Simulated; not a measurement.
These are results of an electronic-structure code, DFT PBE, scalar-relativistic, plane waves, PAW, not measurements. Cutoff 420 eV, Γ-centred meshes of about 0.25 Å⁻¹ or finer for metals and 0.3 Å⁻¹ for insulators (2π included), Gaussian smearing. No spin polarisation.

This relaxed Te4W cell comes from a structure search over trial cells.

```xyz
10
Lattice="6.7065 0.0000 0.0000 0.0000 6.7065 0.0000 0.0000 0.0000 6.8073" Properties=species:S:1:pos:R:3 pbc="T T T"
Te    5.7823    2.0786    3.4037
Te    0.9242    2.0786    0.0000
Te    2.0786    5.7823    0.0000
Te    0.9242    4.6279    3.4037
Te    2.0786    0.9242    3.4037
Te    4.6279    5.7823    3.4037
Te    4.6279    0.9242    0.0000
Te    5.7823    4.6279    0.0000
W     0.0000    0.0000    5.1055
W     0.0000    0.0000    1.7018
```

Wave vectors count in units of this cell's reciprocal vectors.

Task: Does it survive phonon and random-displacement tests?

Result: No. The phonons at Γ go imaginary, to 182i cm⁻¹ at q = (0.00, 0.00, 0.00). (Phonon run: 6×6×6 k mesh, Gaussian smearing of 0.10 eV.) With atoms moved at random and symmetry off, it falls by 62 meV/atom into P-1 (No. 2). Conventional cell: a = 6.517 Å, b = 6.878 Å, c = 6.932 Å, α = 97.6°, β = 92.2°, γ = 90.0°. Around Te on its first site lie 2 W at 2.91–2.93 Å and 3 Te at 2.99–3.19 Å; around Te on its second site lie 2 W at 2.79–2.80 Å and 1 Te at 3.00 Å; around Te on its third site lie 2 W at 2.76–2.77 Å; W has 8 Te at 2.76–2.95 Å and 1 W at 2.93 Å; 1 more site not described.

Space group P-1 (No. 2). a = 6.517 Å, b = 6.878 Å, c = 6.932 Å, α = 97.56°, β = 92.24°, γ = 90.01°
```
atom  site  symmetry       x       y       z
  Te    2i         1  0.6950  0.4843  0.8670
  Te    2i         1  0.6757  0.0185  0.1479
  Te    2i         1  0.1448  0.0394  0.3178
  Te    2i         1  0.8831  0.5337  0.2892
   W    2i         1  0.9999  0.2128  0.0005
```

Spin–orbit coupling, which can matter for Te and W, is left out. Phonons of metals hang on the k mesh and the smearing.

Wall-clock times, where recorded: PBE cell relaxation (2 runs, 10 atoms), 5.2 to 8.1 min each on 1 to 4 threads; PBE phonon run, 33 min on 3 threads. They ran on Intel Xeon at 2.7 GHz. Launch command of the longest: `dft run input.yaml --threads 3 --pin off --max-ram 7680MiB --backend cpu --events-out ev --progress --plain --runs-dir out`. Each time covers all that its run computed. The hosts were shared, and the program was a development build.
